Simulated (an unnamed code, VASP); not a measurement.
## One calculation of Ge, two programs

INCAR

```
PREC = Accurate
ENCUT = 600
EDIFF = 1E-6
ISMEAR = 0
SIGMA = 0.1
LREAL = F
LASPH = T
NELM = 100
ALGO = Normal
ISIF = 3
LWAVE = F
LCHARG = F
GGA = PE
IBRION = 2
NSW = 90
EDIFFG = -0.04
```

The input KPOINTS:

```
Automatic mesh
0
Gamma
  6 6 4
```

Contents of POSCAR:

```
Ge
1.0
    3.2836711800      0.0000000000      0.0000000000
    0.0000000000      3.2836711800      0.0000000000
    0.0000000000      0.0000000000      4.3522751100
Ge
2
Direct
    0.0000000000      0.5000000000      0.7434377600
    0.5000000000      0.0000000000      0.2565622400
```

Input for the unnamed code:

```yaml
crystal:
  lattice:
    - [3.28367118, 0.0, 0.0]
    - [0.0, 3.28367118, 0.0]
    - [0.0, 0.0, 4.35227511]
  atoms:
    - { symbol: Ge, position: [0.0, 0.5, 0.74343776] }
    - { symbol: Ge, position: [0.5, 0.0, 0.25656224] }
basis:
  ecutwfc: 420
kpoints:
  mp_grid: { grid: [6, 6, 4] }
hamiltonian:
  xc: pbe
scf:
  occupations: { method: gaussian, width: 0.1 }
  lower_state_search: "off"
output:
  forces: true
  stress: true
  eigenvalues: true
relax:
  adjacent_minimum: "off"
  f_tol: 0.04
  max_steps: 70
  cell: { stress_tol: 0.4 }
```

Alike in both runs: task relaxation of cell and atoms; functional PBE; k mesh 6 × 6 × 4; occupations gaussian, width 0.1 eV; no spin polarisation.

|  | VASP | unnamed code |
| --- | --- | --- |
| version | VASP 6.6.1 | unnamed code |
| potentials or method | VASP PAW PBE potentials, release 64 (Ge_d) | scalar-relativistic, plane waves, PAW |
| plane-wave cutoff (eV) | 600 | 420 |
| valence electrons in the cell | 28 | 28 |

|  | VASP | unnamed code | unnamed code less VASP |
| --- | --- | --- | --- |
| gap on the k mesh at the Fermi level, each at its own relaxed structure (eV) | none | none | - |
| relaxed volume (Å³/atom) | 19.29 | 19.43 | +0.136 |
| relaxed cell length with the largest relative difference (Å) | 5.024 | 4.475 | -0.5497 |
| energy change over the relaxation (meV/atom) | -187 | -114 | +73.2 |

A gap of «none» marks a metal or a gap that the smearing closes. One of these differences is far larger than is usual between the two programs; its cause wasn't traced.

Caveats: the k mesh is coarse (spacing up to 0.36 Å⁻¹), so the values aren't converged; the volume moved by over 15 % (VASP).

Time and hardware:

|  | unnamed code | VASP |
| --- | --- | --- |
| wall time | 9.3 s | not given |
| run on | 1 thread | 1 core |
| processor | Arm Neoverse V2 | Intel Xeon 6975P-C (Granite Rapids) |
| launch command | `dft run input.yaml --threads 1 --pin off --max-ram 2048MiB --backend cpu --events-out ev --progress --plain --runs-dir out` | `mpirun -np 1 vasp_std > vasp.out` |

Each run was timed once on a shared host, so it is rough. The unnamed code's time covers its whole relaxation, of 6 steps. The unnamed code was a development build.
